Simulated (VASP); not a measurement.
# TiCo: Hubbard U by linear response

TiCo, Pm-3m (no. 221), 16 atoms in the cell. PBE, linear-response Hubbard U; PAW potentials Co, Ti_sv (PBE set).

Shifted element: Co; Shifted shell (l): 2; Cell repeated: 2 × 2 × 2; Shifts (eV): -0.2, 0.2; Shifts on single spins too: yes.

## Input

INCAR.step1:
```
SYSTEM = TiCo
PREC     = Accurate       ! precision mode
ENCUT    = 450            ! plane-wave cutoff, eV
EDIFF    = 1E-7           ! SCF threshold, eV
NELM     = 200            ! most SCF steps
ALGO     = Normal         ! electronic algorithm
ISMEAR   = 1              ! smearing method
SIGMA    = 0.1            ! smearing width, eV
LREAL    = .FALSE.        ! projectors in reciprocal space
LASPH    = .TRUE.         ! aspherical terms in the spheres
LMAXMIX  = 4              ! l up to which the mixer works
LORBIT   = 11             ! projections on sites
LWAVE    = .TRUE.         ! write WAVECAR
LCHARG   = .TRUE.         ! write CHGCAR
GGA      = PE             ! functional
ISPIN    = 2              ! spin polarisation
MAGMOM   = 2.5 2.5 2.5 2.5 2.5 2.5 2.5 2.5 0 0 0 0 0 0 0 0 ! initial moments
AMIX     = 0.2          
BMIX     = 1E-4         
AMIX_MAG = 0.8          
BMIX_MAG = 1E-4          
```

INCAR.step2, as INCAR.step1 but for:
```
- LWAVE = .TRUE.
- LCHARG = .TRUE.
+ LWAVE = .FALSE.
+ LCHARG = .FALSE.
+ LDAU = .TRUE.
+ LDAUTYPE = 3
+ LDAUL = 2 -1 -1
+ LDAUU = -0.2 0 0
+ LDAUJ = -0.2 0 0
+ LDAUPRINT = 1
+ ISTART = 1
+ ICHARG = 11
```

INCAR.step3, as INCAR.step2 but for:
```
- ICHARG = 11
+ ICHARG = 1
```

INCAR.step4, as INCAR.step3 but for:
```
- LDAUU = -0.2 0 0
- LDAUJ = -0.2 0 0
- ICHARG = 1
+ LDAUU = 0.2 0 0
+ LDAUJ = 0.2 0 0
+ ICHARG = 11
```

INCAR.step5, as INCAR.step4 but for:
```
- ICHARG = 11
+ ICHARG = 1
```

INCAR.step6, as INCAR.step5 but for:
```
- LDAUU = 0.2 0 0
- LDAUJ = 0.2 0 0
- ICHARG = 1
+ LDAUU = -0.2 0 0
+ LDAUJ = 0 0 0
+ ICHARG = 11
```

INCAR.step7, as INCAR.step6 but for:
```
- ICHARG = 11
+ ICHARG = 1
```

INCAR.step8, as INCAR.step7 but for:
```
- LDAUU = -0.2 0 0
- ICHARG = 1
+ LDAUU = 0.2 0 0
+ ICHARG = 11
```

INCAR.step9, as INCAR.step8 but for:
```
- ICHARG = 11
+ ICHARG = 1
```

INCAR.step10, as INCAR.step9 but for:
```
- LDAUU = 0.2 0 0
- LDAUJ = 0 0 0
- ICHARG = 1
+ LDAUU = 0 0 0
+ LDAUJ = -0.2 0 0
+ ICHARG = 11
```

INCAR.step11, as INCAR.step10 but for:
```
- ICHARG = 11
+ ICHARG = 1
```

INCAR.step12, as INCAR.step11 but for:
```
- LDAUJ = -0.2 0 0
- ICHARG = 1
+ LDAUJ = 0.2 0 0
+ ICHARG = 11
```

INCAR.step13, as INCAR.step12 but for:
```
- ICHARG = 11
+ ICHARG = 1
```

KPOINTS:
```
k-points
0
Gamma
  5 5 5
```

POSCAR:
```
TiCo
1.0
    5.9722219800      0.0000000000      0.0000000000
    0.0000000000      5.9722219800      0.0000000000
    0.0000000000      0.0000000000      5.9722219800
Co Co Ti
1 7 8
Direct
    0.2500000000      0.2500000000      0.2500000000
    0.2500000000      0.2500000000      0.7500000000
    0.2500000000      0.7500000000      0.2500000000
    0.2500000000      0.7500000000      0.7500000000
    0.7500000000      0.2500000000      0.2500000000
    0.7500000000      0.2500000000      0.7500000000
    0.7500000000      0.7500000000      0.2500000000
    0.7500000000      0.7500000000      0.7500000000
    0.0000000000      0.0000000000      0.0000000000
    0.0000000000      0.0000000000      0.5000000000
    0.0000000000      0.5000000000      0.0000000000
    0.0000000000      0.5000000000      0.5000000000
    0.5000000000      0.0000000000      0.0000000000
    0.5000000000      0.0000000000      0.5000000000
    0.5000000000      0.5000000000      0.0000000000
    0.5000000000      0.5000000000      0.5000000000
```

Commands (each step's output is kept before the next begins):
```
cat potpaw_PBE.64/Co/POTCAR potpaw_PBE.64/Co/POTCAR potpaw_PBE.64/Ti_sv/POTCAR > POTCAR
cp INCAR.step1 INCAR
mpirun -np 8 vasp_std > vasp.out
cp CHGCAR CHGCAR.0
cp WAVECAR WAVECAR.0
cp INCAR.step2 INCAR
mpirun -np 8 vasp_std > vasp.out
cp CHGCAR.0 CHGCAR
cp WAVECAR.0 WAVECAR
cp INCAR.step3 INCAR
mpirun -np 8 vasp_std > vasp.out
cp CHGCAR.0 CHGCAR
cp WAVECAR.0 WAVECAR
cp INCAR.step4 INCAR
mpirun -np 8 vasp_std > vasp.out
cp CHGCAR.0 CHGCAR
cp WAVECAR.0 WAVECAR
cp INCAR.step5 INCAR
mpirun -np 8 vasp_std > vasp.out
cp CHGCAR.0 CHGCAR
cp WAVECAR.0 WAVECAR
cp INCAR.step6 INCAR
mpirun -np 8 vasp_std > vasp.out
cp CHGCAR.0 CHGCAR
cp WAVECAR.0 WAVECAR
cp INCAR.step7 INCAR
mpirun -np 8 vasp_std > vasp.out
cp CHGCAR.0 CHGCAR
cp WAVECAR.0 WAVECAR
cp INCAR.step8 INCAR
mpirun -np 8 vasp_std > vasp.out
cp CHGCAR.0 CHGCAR
cp WAVECAR.0 WAVECAR
cp INCAR.step9 INCAR
mpirun -np 8 vasp_std > vasp.out
cp CHGCAR.0 CHGCAR
cp WAVECAR.0 WAVECAR
cp INCAR.step10 INCAR
mpirun -np 8 vasp_std > vasp.out
cp CHGCAR.0 CHGCAR
cp WAVECAR.0 WAVECAR
cp INCAR.step11 INCAR
mpirun -np 8 vasp_std > vasp.out
cp CHGCAR.0 CHGCAR
cp WAVECAR.0 WAVECAR
cp INCAR.step12 INCAR
mpirun -np 8 vasp_std > vasp.out
cp CHGCAR.0 CHGCAR
cp WAVECAR.0 WAVECAR
cp INCAR.step13 INCAR
mpirun -np 8 vasp_std > vasp.out
```

## Result

- U (eV): 4.8
- U from spin-resolved response (eV): 5.8
- J from spin-resolved response (eV): 0.7
- Bare response (electrons/eV): 1.038
- Relaxed response (electrons/eV): 0.172

Electrons in the shifted shell, density kept fixed:

| Shift (eV) | Electrons |
|---|---|
| -0.20 | 7.099 |
| 0.00 | 7.300 |
| 0.20 | 7.514 |

Electrons in the shifted shell, density relaxed:

| Shift (eV) | Electrons |
|---|---|
| -0.20 | 7.266 |
| 0.00 | 7.300 |
| 0.20 | 7.335 |

Limits: The slopes are limited by the printed digits (0.001 electrons) and by how far each density was converged; images of the shifted atom lie 6.0 Å apart, and larger cells weren't run; one step of the last printed digit moves U by about 0.1 eV.

VASP 6.6.1 took 3118 s on 8 cores (AMD EPYC 7R43 (Zen 3)), a shared host.
